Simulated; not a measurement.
# Two states of NiSbCO

```
CELL_PARAMETERS angstrom
3.71706 -0.02149 -0.04695
-0.02149 3.79747 -0.00781
-0.09400 -0.01564 7.57093
ATOMIC_POSITIONS crystal
Sb 0.26364 0.26207 0.14545
Sb 0.74009 0.75360 0.85292
Ni 0.77588 0.24164 0.49484
Ni 0.26262 0.75784 0.51496
O 0.77499 0.25685 0.02135
O 0.25648 0.74154 0.00074
C 0.24028 0.26351 0.62149
C 0.76344 0.75944 0.37637
```

Method: r2SCAN, with U_eff = 3.62 eV on Ni d (all-electron-ortho-atomic projectors); PAW, plane waves to 500 eV, 5×5×3 (shifted by 0.5, 0.5, 0 steps) mesh, fermi-dirac occupations (width 0.0131 eV), atoms fixed.

State A: Ni3 up, Ni4 up (collinear spin). State B: no moments (collinear spin).

**Question.** Which state is lower, and how do they differ?

**Answer.** State B is lower by 7.4 meV an atom at zero smearing. So small a gap isn't resolved on this mesh where a state is a metal.

```csv
state,free energy (meV/atom),largest moment in a small sphere (μB),net moment (μB/cell),gap on mesh (eV),pressure (GPa),largest force (eV/Å)
A,7.4,0.81,1.61,metal,-3.3,3.41
B,0.0,0.00,0.00,metal,-5.1,3.29
```

Origin: a cell with some sites substituted, so it need not be a known compound. Caveats: the input typed no starting moments; the k mesh is coarse if the cell is a metal; atoms or cell far from equilibrium; another magnetic order, which this cell may not hold, can open a gap.

Of two timed runs behind this (inputs of 8 atoms), the shorter took 1.7 min of wall time and the longer 4.6 min, on one thread (processor not recorded). The program was a development build.
